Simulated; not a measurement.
**MoS2 monolayer (2H): modes against uniaxial strain along the armchair direction, normal to a, with the width clamped**

Aim: how do the optical modes of MoS2 monolayer (2H) shift and split under this strain?

Program: an electronic-structure code. Level of theory: DFT PBEsol, scalar-relativistic, plane waves, PAW; PAW set soft_1. Results are calculated unless marked as measured.

### 1. The structure

The cell holds 3 atoms: 1 Mo and 2 S. Cell: a = 3.170 Å, b = 3.170 Å, c = 30.000 Å, α = 90.0°, β = 90.0°, γ = 120.0°. Vacuum lies along c. The height across the vacuum is the one that the program set for its solve, not the one typed.

### 2. Bringing the structure to rest

The cell and atoms are relaxed, since residual forces and stress would shift the frequencies. The program lengthens the typed cell of 20.0 Å along the normal to 30.0 Å, as its cut-off of the electrostatics needs, and moves no atom.

The input, input.yaml:

```yaml
crystal:
  lattice:
    - [3.17, 0.0, 0.0]
    - [-1.585, 2.7453, 0.0]
    - [0.0, 0.0, 20.0]
  atoms:
    - { symbol: Mo, position: [0.333333, 0.666667, 0.5] }
    - { symbol: S, position: [0.666667, 0.333333, 0.5775] }
    - { symbol: S, position: [0.666667, 0.333333, 0.4225] }
  periodic: [true, true, false]
kpoints:
  mp_grid: { grid: [12, 12, 1] }
hamiltonian:
  xc: pbesol
  pseudopotentials: { kind: paw, paw: { folder: soft_1 }, xc_functional: pbe }
scf:
  occupations: { method: gaussian, width: 0.02 }
output:
  forces: true
  stress: true
  eigenvalues: true
relax:
  adjacent_minimum: "off"
  f_tol: 0.005
  max_steps: 80
  cell: { stress_2d_tol: 0.02 }
```

Started as:

```
$ dft run input.yaml --threads 4 --pin off --max-ram 16384MiB --backend cpu --events-out ev --progress --plain --runs-dir out
```

Numbers of over 12 decimals in the logs are rounded to 6 here.

The program printed:

```text
Warning: crystal.periodic: the lattice vector that does not repeat stood 0.000° off the slab's normal, 20.000 Å along it as the deck builds it. The run solves the slab on a vector along the normal, 30.000 Å long, with every atom where it was (on the deck's vector they left 16.90 Å outside them, and the widest stretch free of ions among them is 1.55 Å). A fractional position that the run reports is one of the run's ce [...]
Warning: the atoms were moved onto the symmetric positions of the space group found under crystal.symmetry.tolerance 1.0e-5 (fractional; no operation is sought that the atoms, as they stand in a round, miss by more than twice it, and no atom is moved by as much as it), and the run uses the moved positions. Before a round's move an operation carried an atom to 4.23e-6 Å from where it should land, the largest such dist [...]
crystal.periodic: the lattice vector that does not repeat stood 0.000° off the slab's normal, 20.000 Å along it as the deck builds it. The run solves the slab on a vector along the normal, 30.000 Å long, with every atom where it was (on the deck's vector they left 16.90 Å outside them, and the widest stretch free of ions among them is 1.55 Å). A fractional position that the run reports is one of the run's cell, which [...]
Engine: dft, x86_64-unknown-linux-gnu
Pseudopotentials: kind: paw
Pseudopotential: Mo, paw, valence charge 14, recommended cutoff 420 eV (normal), soft_1/Mo.paw
Pseudopotential: S, paw, valence charge 6, recommended cutoff 420 eV (normal), soft_1/S.paw
Functional definition: PBEsol
  exchange = pbesol_x
  correlation = pbesol_c
Crystal: 3 atoms, lattice volume = 261.078 Å³
Basis set: ecut = 420 eV, 5057 PW (Γ), exchange–correlation on 48×48×432 points (8 copies of the dense FFT grid, shifted against one another)
Bands: 17, of which v1, the nominal top of the filled ones, is band 13 counted from 1 (12 counted from 0)
Symmetry: 12 space group operations
Space group: P-6m2 (ITA 187), of the structure as read, at distance tolerance 6.4e-5 Å
k-points: 19 of 144 (time reversal used)
Non-local potential: Mo, projectors of the file, l = 0: 3, l = 1: 2, l = 2: 2, l = 3: 1
Non-local potential: S, projectors of the file, l = 0: 2, l = 1: 2, l = 2: 1
PAW form: soft (Blöchl's): semilocal exchange-correlation on the pseudo side does not see the compensation charge
PAW frozen core: Mo, regenerated for the run's functional, and the local potential with it (the file was generated under x = pbe(κ = 0.804, μ = 0.219515), c = pbe(β = 0.066725))
PAW frozen core: S, regenerated for the run's functional, and the local potential with it (the file was generated under x = pbe(κ = 0.804, μ = 0.219515), c = pbe(β = 0.066725))
PAW one-centre angular grid: Mo, 590 points (default); XC on 64 Gauss nodes
PAW one-centre angular grid: S, 110 points (default); XC on 64 Gauss nodes
Initial density: superposition of atomic densities (neutral atoms: chi_scale 0, normalization atom)
Initial wavefunctions: pseudopotential atomic-orbital guess
Functional: x = pbesol(κ = 0.804, μ = 0.123457), c = pbesol(β = 0.046)
SCF iter   1: F=—  HF=-6671.634193 eV  |F-HF|=—  |Δ(HF+E_count)|=         —  Δρ=3.96e-2  dr2=6.10e0  ethr=3.10e-3  ⟨swp⟩=18.7  Hψ=3799  notcnv=0
preconditioner: auto → none  [insulator: Δε(μ)=1.856 eV  Ē_g=8.953 eV  σ=0.020 eV  W_gap=1.00  n_scr=16 (ndim 8)  ℏωp=9.8 eV  f_vac=0.759  D(μ)=0.00/eV (n_scr^D=0)  ε∞_Penn≈2.2]
SCF iter   2: F=—  HF=-6672.853832 eV  |F-HF|=—  |Δ(HF+E_count)|=    1.22e0  Δρ=5.36e-2  dr2=2.09e1  ethr=3.10e-3  ⟨swp⟩=5.6  Hψ=1313  notcnv=0  recentre
SCF iter   3: F=—  HF=-6670.479501 eV  |F-HF|=—  |Δ(HF+E_count)|=    2.37e0  Δρ=2.00e-2  dr2=1.60e0  ethr=3.10e-3  ⟨swp⟩=5.5  Hψ=1166  notcnv=0
SCF iter   4: F=—  HF=-6670.173857 eV  |F-HF|=—  |Δ(HF+E_count)|=   3.06e-1  Δρ=5.25e-3  dr2=3.21e-2  ethr=3.10e-3  ⟨swp⟩=4.1  Hψ=920  notcnv=0
SCF iter   5: F=—  HF=-6670.167536 eV  |F-HF|=—  |Δ(HF+E_count)|=   6.32e-3  Δρ=1.26e-3  dr2=7.18e-3  ethr=1.24e-4  ⟨swp⟩=3.8  Hψ=862  notcnv=0
SCF iter   6: F=—  HF=-6670.166228 eV  |F-HF|=—  |Δ(HF+E_count)|=   1.31e-3  Δρ=1.16e-4  dr2=1.63e-5  ethr=2.76e-5  ⟨swp⟩=3.8  Hψ=779  notcnv=0
SCF iter   7: F=—  HF=-6670.166237 eV  |F-HF|=—  |Δ(HF+E_count)|=   9.02e-6  Δρ=2.74e-5  dr2=9.55e-7  ethr=6.25e-8  ⟨swp⟩=4.3  Hψ=903  notcnv=0
SCF iter   8: F=—  HF=-6670.166237 eV  |F-HF|=—  |Δ(HF+E_count)|=   4.70e-9  Δρ=8.02e-6  dr2=1.13e-7  ethr=3.85e-10  ⟨swp⟩=13.3  Hψ=2480  notcnv=0
SCF iter   9: F=-6670.166237 eV  HF=-6670.166237 eV  |F-HF|=5.73e-10  |Δ(HF+E_count)|=   1.34e-8  Δρ=9.15e-7  dr2=1.79e-9  ethr=3.85e-10  ⟨swp⟩=5.9  Hψ=1307  notcnv=0
SCF 1 converged in 9 iterations: F = -6670.166237 eV  dr2 = 1.79e-9
  greatest PAW one-centre occupation: 0.999 electrons in one spin orbital (limit 2), on the Mo atom at site 0 (counted from 0), in its partial waves of l = 0
relax step   1: F+E_penalty+E_count = -6670.16623727 eV  Δ(F+E_penalty+E_count) = +0.000e0 eV  max|allowed force component| = 3.176e-2 eV/Å  Δτ_max = 0.0000 Å  P = -1.635 N/m  Ω = 261.078 Å³  fix = [c, alpha, beta]  reactions: c -0.000 N/m  (9 SCF iters, dr2 threshold 1.00e-7 eV, accepted)
Crystal: 3 atoms, lattice volume = 254.526 Å³
Basis set: ecut = 420 eV, 4925 PW (Γ), exchange–correlation on 48×48×432 points (8 copies of the dense FFT grid, shifted against one another)
Initial density: handed on by an earlier stage of this run
Initial wavefunctions: those handed on with the density
iter 1 solved again at ethr=1.40e-5 eV; its pass at ethr=3.10e-3 eV (dr2=3.65e-3 eV) is discarded
SCF iter   1: F=—  HF=-6670.173762 eV  |F-HF|=—  |Δ(HF+E_count)|=         —  Δρ=9.52e-4  dr2=4.26e-3  ethr=1.40e-5  ⟨swp⟩=4.4  Hψ=3765  notcnv=0
preconditioner: auto → none  [insulator: Δε(μ)=1.865 eV  Ē_g=8.217 eV  σ=0.020 eV  W_gap=1.00  n_scr=16 (ndim 8)  ℏωp=9.9 eV  f_vac=0.765  D(μ)=0.00/eV (n_scr^D=0)  ε∞_Penn≈2.4]
SCF iter   2: F=—  HF=-6670.173533 eV  |F-HF|=—  |Δ(HF+E_count)|=   2.30e-4  Δρ=8.65e-4  dr2=6.51e-3  ethr=1.40e-5  ⟨swp⟩=3.9  Hψ=779  notcnv=0
SCF iter   3: F=—  HF=-6670.172931 eV  |F-HF|=—  |Δ(HF+E_count)|=   6.01e-4  Δρ=5.71e-4  dr2=2.17e-3  ethr=1.40e-5  ⟨swp⟩=3.5  Hψ=712  notcnv=0
SCF iter   4: F=—  HF=-6670.172653 eV  |F-HF|=—  |Δ(HF+E_count)|=   2.78e-4  Δρ=2.74e-4  dr2=3.48e-4  ethr=8.34e-6  ⟨swp⟩=1.5  Hψ=360  notcnv=0
SCF iter   5: F=—  HF=-6670.172633 eV  |F-HF|=—  |Δ(HF+E_count)|=   2.00e-5  Δρ=5.91e-5  dr2=2.10e-5  ethr=1.34e-6  ⟨swp⟩=3.2  Hψ=586  notcnv=0
SCF iter   6: F=—  HF=-6670.172628 eV  |F-HF|=—  |Δ(HF+E_count)|=   5.17e-6  Δρ=3.83e-5  dr2=8.09e-6  ethr=8.09e-8  ⟨swp⟩=2.8  Hψ=595  notcnv=0
SCF iter   7: F=—  HF=-6670.172627 eV  |F-HF|=—  |Δ(HF+E_count)|=   1.03e-6  Δρ=1.23e-5  dr2=9.11e-7  ethr=3.11e-8  ⟨swp⟩=2.8  Hψ=592  notcnv=0
SCF iter   8: F=-6670.172627 eV  HF=-6670.172627 eV  |F-HF|=3.54e-8  |Δ(HF+E_count)|=   1.45e-7  Δρ=6.94e-6  dr2=5.71e-8  ethr=1.15e-9  ⟨swp⟩=10.9  Hψ=2079  notcnv=0
SCF 2 converged in 8 iterations: F = -6670.172627 eV  dr2 = 5.71e-8
relax step   2: F+E_penalty+E_count = -6670.17262699 eV  Δ(F+E_penalty+E_count) = -6.390e-3 eV  max|allowed force component| = 1.264e-1 eV/Å  Δτ_max = 0.0186 Å  P = +0.337 N/m  Ω = 254.526 Å³  energy of the carried Pulay correction = +2.554e-4 eV  fix = [c, alpha, beta]  reactions: c +0.000 N/m  (8 SCF iters, dr2 threshold 3.00e-7 eV, accepted)
Crystal: 3 atoms, lattice volume = 256.227 Å³
Basis set: ecut = 420 eV, 4961 PW (Γ), exchange–correlation on 48×48×432 points (8 copies of the dense FFT grid, shifted against one another)
iter 1 solved again at ethr=1.75e-6 eV; its pass at ethr=3.10e-3 eV (dr2=4.56e-4 eV) is discarded
SCF iter   1: F=—  HF=-6670.174564 eV  |F-HF|=—  |Δ(HF+E_count)|=         —  Δρ=4.55e-4  dr2=4.99e-4  ethr=1.75e-6  ⟨swp⟩=4.7  Hψ=3505  notcnv=0
preconditioner: auto → none  [insulator: Δε(μ)=1.800 eV  Ē_g=8.215 eV  σ=0.020 eV  W_gap=1.00  n_scr=16 (ndim 8)  ℏωp=9.8 eV  f_vac=0.767  D(μ)=0.00/eV (n_scr^D=0)  ε∞_Penn≈2.4]
SCF iter   2: F=—  HF=-6670.174440 eV  |F-HF|=—  |Δ(HF+E_count)|=   1.23e-4  Δρ=2.32e-4  dr2=1.86e-4  ethr=1.75e-6  ⟨swp⟩=3.2  Hψ=622  notcnv=0
SCF iter   3: F=—  HF=-6670.174469 eV  |F-HF|=—  |Δ(HF+E_count)|=   2.90e-5  Δρ=2.49e-4  dr2=4.44e-4  ethr=7.17e-7  ⟨swp⟩=3.8  Hψ=770  notcnv=0
SCF iter   4: F=—  HF=-6670.174410 eV  |F-HF|=—  |Δ(HF+E_count)|=   5.99e-5  Δρ=6.02e-5  dr2=1.26e-5  ethr=7.17e-7  ⟨swp⟩=2.5  Hψ=497  notcnv=0
SCF iter   5: F=—  HF=-6670.174408 eV  |F-HF|=—  |Δ(HF+E_count)|=   1.12e-6  Δρ=1.33e-5  dr2=3.31e-7  ethr=4.84e-8  ⟨swp⟩=3.4  Hψ=673  notcnv=0
SCF iter   6: F=-6670.174408 eV  HF=-6670.174408 eV  |F-HF|=2.78e-8  |Δ(HF+E_count)|=   1.86e-8  Δρ=3.06e-6  dr2=3.43e-8  ethr=1.15e-9  ⟨swp⟩=10.8  Hψ=2114  notcnv=0
SCF 3 converged in 6 iterations: F = -6670.174408 eV  dr2 = 3.43e-8
relax step   3: F+E_penalty+E_count = -6670.17440844 eV  Δ(F+E_penalty+E_count) = -1.781e-3 eV  max|allowed force component| = 3.258e-2 eV/Å  Δτ_max = 0.0118 Å  P = +0.078 N/m  Ω = 256.227 Å³  energy of the carried Pulay correction = +1.884e-4 eV  fix = [c, alpha, beta]  reactions: c +0.000 N/m  (6 SCF iters, dr2 threshold 3.00e-7 eV, accepted)
[...]
relax step   4: F+E_penalty+E_count = -6670.17446201 eV  Δ(F+E_penalty+E_count) = -5.357e-5 eV  max|allowed force component| = 8.695e-5 eV/Å  Δτ_max = 0.0016 Å  P = +0.001 N/m  Ω = 256.258 Å³  energy of the carried Pulay correction = +1.872e-4 eV  fix = [c, alpha, beta]  reactions: c +0.000 N/m  (5 SCF iters, dr2 threshold 6.63e-8 eV, accepted)
Initial wavefunctions: pseudopotential atomic-orbital guess (no wavefunctions were taken with the density)
iter 1 solved again at ethr=4.52e-7 eV; its pass at ethr=3.10e-3 eV (dr2=1.18e-4 eV) is discarded
SCF iter   1: F=—  HF=-6670.174283 eV  |F-HF|=—  |Δ(HF+E_count)|=         —  Δρ=1.01e-5  dr2=5.35e-8  ethr=4.52e-7  ⟨swp⟩=6.4  Hψ=5367  notcnv=0
eigensolver tolerance schedule: the retry pair's looser diagonalisation over-reported the residual by 2196.74 of it (diagonalisation noise at 0.47 of the residual, at the tolerance the schedule requests for it); recorded, not acted on — ethr = c·dr2/N_el stays at c = 1.0e-1
preconditioner: auto → none  [insulator: Δε(μ)=1.806 eV  Ē_g=8.212 eV  σ=0.020 eV  W_gap=1.00  n_scr=16 (ndim 8)  ℏωp=9.8 eV  f_vac=0.767  D(μ)=0.00/eV (n_scr^D=0)  ε∞_Penn≈2.4]
SCF iter   2: F=—  HF=-6670.174277 eV  |F-HF|=—  |Δ(HF+E_count)|=   6.16e-6  Δρ=5.48e-6  dr2=8.20e-8  ethr=2.06e-10  ⟨swp⟩=5.8  Hψ=1178  notcnv=0
SCF iter   3: F=—  HF=-6670.174277 eV  |F-HF|=—  |Δ(HF+E_count)|=   7.90e-9  Δρ=4.62e-6  dr2=7.34e-8  ethr=2.06e-10  ⟨swp⟩=3.3  Hψ=598  notcnv=0
SCF iter   4: F=—  HF=-6670.174277 eV  |F-HF|=—  |Δ(HF+E_count)|=   3.23e-9  Δρ=2.12e-6  dr2=5.97e-9  ethr=2.06e-10  ⟨swp⟩=2.1  Hψ=348  notcnv=0
SCF iter   5: F=—  HF=-6670.174277 eV  |F-HF|=—  |Δ(HF+E_count)|=   3.59e-9  Δρ=5.32e-7  dr2=4.43e-10  ethr=2.29e-11  ⟨swp⟩=3.3  Hψ=627  notcnv=0
SCF iter   6: F=—  HF=-6670.174277 eV  |F-HF|=—  |Δ(HF+E_count)|=  1.62e-10  Δρ=1.50e-7  dr2=1.29e-10  ethr=1.70e-12  ⟨swp⟩=3.2  Hψ=684  notcnv=0
SCF iter   7: F=—  HF=-6670.174277 eV  |F-HF|=—  |Δ(HF+E_count)|=  4.55e-12  Δρ=3.12e-8  dr2=3.56e-12  ethr=1.00e-12  ⟨swp⟩=11.8  Hψ=2796  notcnv=0
SCF iter   8: F=-6670.174277 eV  HF=-6670.174277 eV  |F-HF|=2.55e-11  |Δ(HF+E_count)|=  1.91e-11  Δρ=1.39e-8  dr2=5.40e-13  ethr=1.00e-12  ⟨swp⟩=7.9  Hψ=1688  notcnv=0
SCF 5 converged in 8 iterations: F = -6670.174277 eV  dr2 = 5.40e-13
relax step   5: F+E_penalty+E_count = -6670.17427677 eV  Δ(F+E_penalty+E_count) = +1.852e-4 eV  max|allowed force component| = 1.546e-5 eV/Å  Δτ_max = 0.0000 Å  P = +0.000 N/m  Ω = 256.258 Å³  fix = [c, alpha, beta]  reactions: c +0.000 N/m  stress off target by 1.00e-4 N/m on what of the cell is left free  SCF on the basis re-selected at this cell (its energy is not comparable with the rows above)  (8 SCF iters)
basis re-selected at this cell: Δ(F+E_penalty+E_count) = +1.852e-4 eV, ΔP = -0.001 N/m vs the last step (what re-selecting the basis moved, of the pressure what is left beyond the Pulay correction that the steps carried, after the strain that the cell walked since its last selection, with what the two solves' SCF thresholds leave and, on support functions, any second-order correction that the steps lacked; it is no m [...]
SCF converged after 8 iterations
Free energy (F): -6670.174277 eV
Harris-Foulkes:  -6670.174277 eV  (|F-HF|=2.55e-11)
Internal energy: -6670.174277 eV  (E = F + TS)
E sigma→0 (E₀):  -6670.174277 eV
Fermi energy:    -5.065387 eV
--- Per-component energies (eV) ---
  E_band       = -576.720089
  E_kinetic    = 634.928655
  E_local      = -45286.642555  (includes V_loc(G=0)·N_el)
  E_nonlocal   = 219.087805
  E_hartree    = 22210.518083
  E_xc         = -351.935282
  E_vxc        = -385.283877  (∫ρ·V_xc dr)
  E_paw        = -4338.633638  (= ΣΔE_a)
  E_vpaw       = -179.846313  (= ΣTr[D̂ρ^β])
  E_aug_tail   = 0.000040  (compensation charges beyond the density's cutoff)
  E_ewald      = 20242.169416
  E_core_change = 0.333199  (= ΣΔE_core)
  E_smearing   = -0.000000  (= −TS)
  E_closure    = -0.000000  (closes the sum)
  Σ components = -6670.174277   (vs F -6670.174277, Δ=0.00e0)
--- Forces (eV/Å), atoms counted from 1 ---
  atom   1  Mo    -0.00000000     0.00000000     0.00000000
  atom   2  S     -0.00000000    -0.00000000     0.00001546
  atom   3  S      0.00000000    -0.00000000    -0.00001546
  max |Σ_I F_I| component: 1.23e-16 eV/Å
--- 2D stress c σ (N/m, compression-positive) ---
        0.000100      -0.000000      -0.000000
        0.000000       0.000100       0.000000
       -0.000000       0.000000       0.000000
  P = ½ c Tr σ = 0.0001 N/m
--- Band table (eV; the first three rows and the last of 19) ---
  k-point 0: bands = [... 9 lower, -7.8155, -7.4266, -7.4266, -6.0406, -3.0716, -3.0716, -2.7952, -2.7952]
  k-point 1: bands = [... 9 lower, -8.2923, -7.5995, -7.1148, -6.0836, -3.2190, -3.1071, -2.9207, -2.8820]
  k-point 2: bands = [... 9 lower, -8.1506, -8.0049, -7.0302, -6.3013, -3.6041, -3.2856, -3.2095, -2.4509]
  k-point 18: bands = [... 9 lower, -9.5309, -8.9136, -8.1442, -5.9686, -4.1622, -2.9125, -2.2536, -0.8395]
--- Relaxed structure (4 steps of the walk, 4 accepted, 1 SCFs on fresh bases) ---
  F+E_penalty+E_count = -6670.17427677 eV   max|allowed force component| = 1.546e-5 eV/Å   (the final SCF, on the basis selected at the relaxed cell)
  cell:  # Å, volume = 256.2578 Å³
    - [3.140600, 0.0, 0]
    - [-1.570300, 2.719839, 0]
    - [0, 0, 30.0]
  atoms:
    - { symbol: Mo, position: [0.333333, 0.666667, 0.333333] }
    - { symbol: S, position: [0.666667, 0.333333, 0.385281] }
    - { symbol: S, position: [0.666667, 0.333333, 0.281386] }
```

The job ended after 11 s (4 threads of Intel Xeon Platinum 8488C (Sapphire Rapids), shared host; peak memory 0.59 GiB; 41 s of CPU time).

Relaxation path:

```
step  energy less that of the first step (eV)  largest force component (eV/Å)  volume (Å³)
   1                                   0.0000                          0.0318       261.08
   2                                  -0.0064                          0.1264       254.53
   3                                  -0.0082                          0.0326       256.23
   4                                  -0.0082                          0.0001       256.26
  5*                                  -0.0080                          0.0000       256.26
```

Relaxation steps marked * repeat the geometry before them on a plane-wave basis chosen anew for their cell, so energy and pressure can jump there.

Forces are held to the 12 operations that the run works with; a distortion that breaks them can't arise in this run.

```
cell as run  before  after  change
      a (Å)   3.170  3.141  -0.9 %
      b (Å)   3.170  3.141  -0.9 %
```

Final coordinates:

```xyz
3
Lattice="3.1406 0.0000 0.0000 -1.5703 2.7198 0.0000 0.0000 0.0000 30.0000" Properties=species:S:1:pos:R:3
Mo    0.0000    1.8132   10.0000
S     1.5703    0.9066   11.5584
S     1.5703    0.9066    8.4416
```

Numbers from this step:

```
gap on the k-mesh : 1.806 eV
area per atom     : 2.847 Å²
```

The relaxation ends with a largest force component of 1.5e-5 eV/Å.

(Continued in part 2 of 3.)

[Logs are printed without paths, hosts, clocks, repeated set-up lines and the standing remarks that a program may print on its own settings, such as how far it seeks lower states.]

[Hosts, paths, dates, database ids (printed as entryN), source tags and the programs' standing remarks are cut or masked in the printed files.]
